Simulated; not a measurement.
Relaxed sheet of TiCl₂ (a trial structure of the 1H type), cell area A = 9.085 Å²:

```yaml
crystal:
  lattice:
    - [3.23882, 0.00000, 0.00000]
    - [-1.61941, 2.80490, 0.00000]
    - [0.00000, 0.00000, 32.00000]
  periodic: [true, true, false]
  atoms:
    - { symbol: Ti, position: [0.00000, 0.00000, 0.50000] }
    - { symbol: Cl, position: [0.33333, 0.66667, 0.54956] }
    - { symbol: Cl, position: [0.33333, 0.66667, 0.45044] }
```

Method: DFT PBE+D3(BJ), scalar-relativistic, plane waves, PAW. Plane waves to 420 eV, a k mesh through Γ of 12×12×1 on the computed 3-atom cell and Gaussian smearing (0.02 eV); no spin polarisation. The sheet is isolated along c (Coulomb cut-off).

Under strain along x with y held, atoms relaxed, stress positive in compression; ΔE is the free energy at this smearing, of which the stress is the derivative:

```
strain (%)  σxx (N/m)  σyy (N/m)  ΔE (meV/cell) thickness (Å)
        -2      1.962      0.319          10.79          3.191
        +2     -1.684     -0.321           9.82          3.153
```

**Question.** Which in-plane elastic constants follow from the stresses?

**Answer.** Central differences over Δε = 0.04 give C11 = 91.1 N/m from the stress along the strain and C12 = 16.0 N/m from the stress across it. The sheet is hexagonal, so C22 = C11: Poisson's ratio is C12/C11 = 0.18, Young's modulus (C11² − C12²)/C11 = 88 N/m and the shear modulus (C11 − C12)/2 = 37.6 N/m.

**Question.** Do the energies agree?

**Answer.** The second difference [ΔE(−ε) + ΔE(+ε)]/(A·ε²) = (10.79 + 9.82) meV/(9.085 Å² × 0.0004) × 16.02 N/m per eV/Å² = 90.9 N/m should equal C11 = 91.1 N/m; they differ by 0.3 %, so the two routes agree. The stress in compression and in tension differ in size because of the third-order constants.

**Question.** The unstrained thickness between the outer atoms is 3.172 Å. How does it respond?

**Answer.** d ln t/dε = (3.153 − 3.191)/(3.172 × 0.04) = -0.30: the sheet thins as it is stretched, as its bonds turn towards the plane.

**Question.** The gap on the k mesh is 0.879 eV at −2 %, 0.929 eV unstrained and 0.918 eV at +2 %. What is its slope?

**Answer.** On the stretched side -6 meV a percent, on the compressed side 25 meV a percent. The slopes differ in sign or size, which suggests that different band extrema set the gap on the two sides.

Cost: 4 runs of about 2.9 core-minutes in all, on Intel Xeon 6975P-C (Granite Rapids) (shared hosts).

The sheet resists stretching much more strongly than it couples the two in-plane directions: C11 is 91.1 N/m against 16.0 N/m for C12. A trigonal-prismatic layer can take up strain by changing its bond angles and moving the Cl planes, which fits both the low Poisson's ratio and the thinning under tension. Largely ionic bonds to monovalent chloride, probably helped by Ti–Ti d bonding, would make it softer than the related disulfides of group 6.

In this structure, the two d electrons of Ti(II) can pair in a band of mainly dz² character, so the gap probably lies between d states. It is smaller at both strains than in the unstrained sheet. Uniaxial strain breaks the threefold symmetry and can split equivalent band extrema, which would narrow the gap for either sign of strain, so a change in the orbital character of the edges is not required.

The elastic constants support stability against small uniform in-plane strains, but not against phonons of finite wavevector or conversion to the octahedral layer known from bulk TiCl₂.
